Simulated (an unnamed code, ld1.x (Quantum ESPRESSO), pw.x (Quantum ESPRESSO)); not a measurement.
**Equation-of-state test of one RRKJ potential (antimony)**

Sb (Z = 51), norm-conserving RRKJ (Kleinman–Bylander form), made with ld1.x (Quantum ESPRESSO) 7.5 (PBE, scalar-relativistic). Core [Kr] 4d10, reference 5s2 5p3. Waves: 5p (bound): rc 2.50 bohr; 5d channel at -0.1 Ry: rc 2.55 bohr; 5s (bound): rc 1.55 bohr. Local part: the s channel. Core correction: none. rho0 = 0.001.

Atomic tests: cutoffs needed: 45 Ry and 90 Ry (the cutoffs (Ry, on a coarse ladder) from which the occupation-weighted sum of valence levels, in a spherical-Bessel basis at the reference potential, stays within 10 and 1 mRy of its value at 400 Ry); ghost test: no extra level below or beside the all-electron valence levels (p, d, s, f tested) (spherical-Bessel basis up to 400 Ry, 20 bohr box); largest excitation error: +261 meV (all-electron minus pseudo) for 5s1 5p0, out of 7 test configurations.

Crystal test: bcc Sb in pw.x 7.5, no spin, 12³ k-points, Fermi–Dirac smearing 0.01 Ry, cutoffs 110/440 Ry. The reference is all-electron LAPW (unnamed code) with the same functional, mesh and smearing; V0 and B0 come from Birch–Murnaghan fits to the pressures at five volumes. Errors are pseudo minus all-electron; Δ is the rms difference of the E(V) curves that follow from these fits, minima aligned, over ±6 % about the mean V0. Mesh and smearing are coarse, so the numbers serve the comparison and aren't converged zero-temperature values; the lattice is a test structure that the element need not adopt.

```csv
V (Å³/atom),P all-electron (GPa),P pseudo (GPa)
25.918,3.42,3.85
26.600,1.55,1.91
27.282,-0.06,0.21
27.964,-1.47,-1.26
28.646,-2.70,-2.54
```

All-electron: a0 = 3.792 Å (V0 = 27.25 Å³/atom), B0 = 60.7 GPa.

Pseudopotential: mean pressure error (GPa): +0.29; a0 (Å): 3.797; a0 error (%): +0.15; B0 error (%): +2.3; Δ (meV/atom): 1.7.

Question: At the middle volume, how do free energy and pressure move when the wave cutoff is lowered (ecutrho kept at four times it)?

Answer:

| cutoff (Ry) | shift of F (meV/atom) | shift of P (GPa) |
| --- | --- | --- |
| 50 | +79.9 | -1.38 |
| 66 | +17.5 | -0.15 |
| 88 | +9.9 | -0.24 |

Input at the middle volume:

```
&control
  calculation='scf', prefix='x', pseudo_dir='./', outdir='./tmp', tstress=.true., disk_io='none'
/
&system
  ibrav=0, nat=1, ntyp=1, ecutwfc=110, ecutrho=440, nbnd=9,
  occupations='smearing', smearing='fd', degauss=0.01
/
&electrons
  conv_thr=1e-09, mixing_beta=0.4, electron_maxstep=70
/
ATOMIC_SPECIES
Sb 1.0 Sb.UPF
CELL_PARAMETERS angstrom
  -1.89643839 1.89643839 1.89643839
  1.89643839 -1.89643839 1.89643839
  1.89643839 1.89643839 -1.89643839
ATOMIC_POSITIONS crystal
Sb 0.0000 0.0000 0.0000
K_POINTS automatic
12 12 12 0 0 0
```

```bash
pw.x < Sb.scf.in > Sb.scf.out
```

Lines of the output:

```
Message from routine setup:
     using ibrav=0 with symmetry is DISCOURAGED, use correct ibrav instead
     lattice parameter (alat)  =       6.2072  a.u.
     unit-cell volume          =     184.1081 (a.u.)^3
     number of electrons       =         5.00
     number of Kohn-Sham states=            9
     kinetic-energy cutoff     =     110.0000  Ry
     charge density cutoff     =     440.0000  Ry
     scf convergence threshold =      1.0E-09
     Exchange-correlation= PBE
     number of k points=    72  Fermi-Dirac smearing, width (Ry)=  0.0100
     iteration #  1     ecut=   110.00 Ry     beta= 0.40
     total energy              =     -11.07082160 Ry
     estimated scf accuracy    <       0.00162658 Ry
     iteration #  2     ecut=   110.00 Ry     beta= 0.40
     total energy              =     -11.07079275 Ry
     estimated scf accuracy    <       0.00050692 Ry
     iteration #  3     ecut=   110.00 Ry     beta= 0.40
     total energy              =     -11.07081952 Ry
     estimated scf accuracy    <       0.00000404 Ry
     iteration #  4     ecut=   110.00 Ry     beta= 0.40
     total energy              =     -11.07082029 Ry
     estimated scf accuracy    <          6.4E-09 Ry
     iteration #  5     ecut=   110.00 Ry     beta= 0.40
     the Fermi energy is     7.8275 ev
!    total energy              =     -11.07082031 Ry
     estimated scf accuracy    <          9.5E-10 Ry
     smearing contrib. (-TS)   =      -0.00237083 Ry
     The total energy is F=E-TS. E is the sum of the following terms:
     one-electron contribution =       4.24386836 Ry
     hartree contribution      =       0.16236909 Ry
     xc contribution           =      -2.78115958 Ry
     ewald contribution        =     -12.69352736 Ry
     convergence has been achieved in   5 iterations
          total   stress  (Ry/bohr**3)                   (kbar)     P=        2.15
     Message from routine punch:
     Nothing written, as per user request (disk_io='none')
```

The run at the middle volume (72 k-points, 5 iterations) took about 29 s on one core of a shared host (Neoverse-V1, 32 threads, 247 GiB, load 16).
